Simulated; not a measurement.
The calculation used an electronic-structure code, DFT PBE, scalar-relativistic, plane waves, PAW. All cells share a 420 eV cutoff and Γ-centred k meshes spaced at most about 0.3 Å⁻¹ (about 0.25 or finer for metals, 2π included). No spin polarisation.

All energies are static (0 K, no zero-point motion).

Compare these two cells of RbAl2, each relaxed at this level.

A.

```
CELL_PARAMETERS angstrom
3.32017 0.00000 0.00000
-1.66009 2.87535 0.00000
0.00000 0.00000 16.61573
ATOMIC_POSITIONS crystal
Rb 0.33333 0.66667 0.25000
Rb 0.66667 0.33333 0.75000
Al 0.33333 0.66667 0.56349
Al 0.66667 0.33333 0.06349
Al 0.33333 0.66667 0.93651
Al 0.66667 0.33333 0.43651
```

B.

```
CELL_PARAMETERS angstrom
4.53837 0.00000 0.00000
-2.26918 3.93034 0.00000
0.00000 0.00000 5.95531
ATOMIC_POSITIONS crystal
Rb 0.00000 0.00000 0.00000
Al 0.33333 0.66667 0.50000
Al 0.66667 0.33333 0.50000
```

Question: Which would you expect to be lower, and how large is the difference?

Answer: B is lower, by 224 meV/atom. A has Rb and Al ordered on hcp sites, space group P6_3/mmc (No. 194), 26.4 Å³/atom and no gap on its mesh; B has the AlB2 type, space group P6/mmm (No. 191), 35.4 Å³/atom and no gap. Counting all near atoms (those within 1.25 times the shortest distance at each site; a plus sign parts nearer from farther groups), A has Rb 12, Al 3+6 and B has Rb 12+6, Al 3. The lower one is the more open, so pressure narrows the difference. Even the lower one lies +0.26 eV/atom against the reference forms of the elements (uncorrected), so neither is stable at this level. In A, Rb has 6 Rb at 3.32 Å and 6 Al at 3.64 Å; around Al lie 3 Al at 2.85 Å, 6 Al at 3.32 Å and 3 Rb at 3.64 Å. In B, Rb has 12 Al at 3.97 Å and 6 Rb at 4.54 Å; Al is surrounded by 3 Al at 2.62 Å and 6 Rb at 3.97 Å. Both come from invented guesses.

Cells relaxed within their symmetry can be saddle points.
